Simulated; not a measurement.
## Relaxation: EuF2

Run with:

```bash
dft run input.yaml --threads 2 --pin off --max-ram 4096MiB --backend cpu --events-out ev --progress --plain --runs-dir out
```

The input file (plane waves):

```yaml
crystal:
  lattice:
    - [0.0, 3.01304767, 3.01304767]
    - [3.01304767, 0.0, 3.01304767]
    - [3.01304767, 3.01304767, 0.0]
  atoms:
    - { symbol: Eu, position: [0.0, 0.0, 0.0], spin: 7.0 }
    - { symbol: F, position: [0.25, 0.25, 0.25] }
    - { symbol: F, position: [0.75, 0.75, 0.75] }
kpoints:
  mp_grid: { grid: [7, 7, 7], shift: [0, 0, 0] }
magnetization:
  spin_polarized: true
scf:
  occupations: { method: gaussian, width: 0.0308 }
  lower_state_search: "off"
hamiltonian:
  pseudopotentials: { kind: paw }
  xc: pbe
  hubbard:
    projectors: all-electron-ortho-atomic
    sites: [{ species: Eu, l: f, u_eff: 3.2 }]
basis:
  ecutwfc: 420
  fft_grid_basis: typed
relax:
  max_steps: 60
  cell: { p_target: 0.0 }
output:
  forces: true
  stress: true
  eigenvalues: true
  bader: true
  populations: true
  elf: true
  write_potential: true
  volumetric_format: npy
  dos:
    e_range: [-12, 8]
    de: 0.05
    projected: { site_lists: { Eu: [Eu], F: [F] } }
checkpoint:
  read: saved_state
```

Origin of the cell: a known structure type with other elements, at an estimated volume, so it need not be a known compound.

The saved state is a converged single point of the same cell, with its larger moments on Eu1 up.

Steps («new basis» is an SCF on plane waves selected anew at the same cell):

```
step  ΔF (meV/atom)  max force component (eV/Å)  P (GPa)  volume (Å³)  SCF iterations   step was
   1            0.0                       0.000    -3.66        54.71               9   accepted
   2          -12.3                       0.000     3.07        49.40               9   accepted
   3          -16.1                       0.000    -0.25        51.69               7   accepted
   4          -16.3                       0.000    -0.02        51.51               6   accepted
   5          -13.8                       0.000    -0.30        51.51               7  new basis
   6          -14.1                       0.000    -0.01        51.29               6   accepted
   7          -13.8                       0.000    -0.02        51.29               6  new basis
```

The starting structure.

Space group Fm-3m (No. 225); the run's cell has a = 4.261 Å, b = 4.261 Å, c = 4.261 Å, α = 60.00°, β = 60.00°, γ = 60.00°. Shortest distances: Eu–F 2.61 Å, F–F 3.01 Å.

The relaxed structure.

Space group Fm-3m (No. 225); the run's cell has a = 4.170 Å, b = 4.170 Å, c = 4.170 Å, α = 60.00°, β = 60.00°, γ = 60.00°. Shortest distances: Eu–F 2.55 Å, F–F 2.95 Å.

```xyz
3
Lattice="0.0000 2.9489 2.9489 2.9489 0.0000 2.9489 2.9489 2.9489 0.0000" Properties=species:S:1:pos:R:3 pbc="T T T"
Eu    0.0000    0.0000    0.0000
F     1.4744    1.4744    1.4744
F     4.4233    4.4233    4.4233
```

* Free energy lowered by: 13.8 meV/atom
* Volume change: -6.25 %
* Final pressure: -0.02 GPa
* Relaxation steps listed: 7
* Site moments at the end (small spheres, which read low): Eu1 +6.8 μB
* Total moment: 7.00 μB

Caveats: no spin-orbit coupling, though heavy elements are present; the magnetic state was chosen at the start cell and may not be the lowest after relaxing; the relaxation held the start's symmetry, so the end may be a saddle point.

Time: 22 s of wall time on 2 CPU thread(s) of a shared host, from a saved density.
